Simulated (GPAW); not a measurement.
**RuN in GPAW: convergence with smearing width (eV)**

RuN:

```xyz
2
Lattice="0.0000 2.2548 2.2548 2.2548 0.0000 2.2548 2.2548 2.2548 0.0000" Properties=species:S:1:pos:R:3 pbc="T T T"
Ru    2.2548    2.2548    2.2548
N     0.0000    0.0000    0.0000
```

The cell comes from a database or a generator and needn't be the stable form of this composition.

```yaml
Program: GPAW 26.7.0
Task: convergence study
Functional: LDA
Potentials_or_basis: the program's PAW data sets (release 1.2.1) made for this functional
Cutoff: 800 eV
Basis: pw
k_mesh: 10 × 10 × 10
Occupations: marzari-vanderbilt, width 0.5 eV
Spin: no spin polarisation
```

These are the settings of the first run; the series varies smearing width (eV), with any setting tied to it.

Hardware: 1 thread of Arm Neoverse V1, on a shared host.

Q: The values tried are 0.5, 0.3, 0.2, 0.15, 0.1, 0.05, 0.025, 0.01, loosest first. From which on does the pressure stay within 0.1 GPa of the tightest run that finished?

A: From 0.3 on.

```
smearing width (eV)  energy less the tightest run, at zero smearing (meV/atom)  pressure (GPa)  SCF cycles  CPU time (s)  peak memory (GiB)
                0.5                                                     -19.08          -45.93          10            28               0.16
                0.3                                                     -14.09          -45.85          10            28               0.16
                0.2                                                      -8.48          -45.78          10            28               0.16
               0.15                                                      -5.12          -45.82          10            28               0.16
                0.1                                                      -2.28          -45.86          10            29               0.16
               0.05                                                      -0.65          -45.80          10            28               0.16
              0.025                                                      -0.20          -45.82          10            28               0.16
               0.01                                                       0.00          -45.82          10            28               0.16
```

Against the tightest run, the energy stays within 1 meV/atom from 0.05 on. Narrower smearing needs a denser k mesh, so at a fixed mesh the narrowest width isn't the most accurate. The tightest run that finished is the yardstick and may itself not be fully converged.

Caveat, for the tightest run too: the pressure on the cell as given is tens of GPa; this smearing can pin the Fermi level at a band edge.
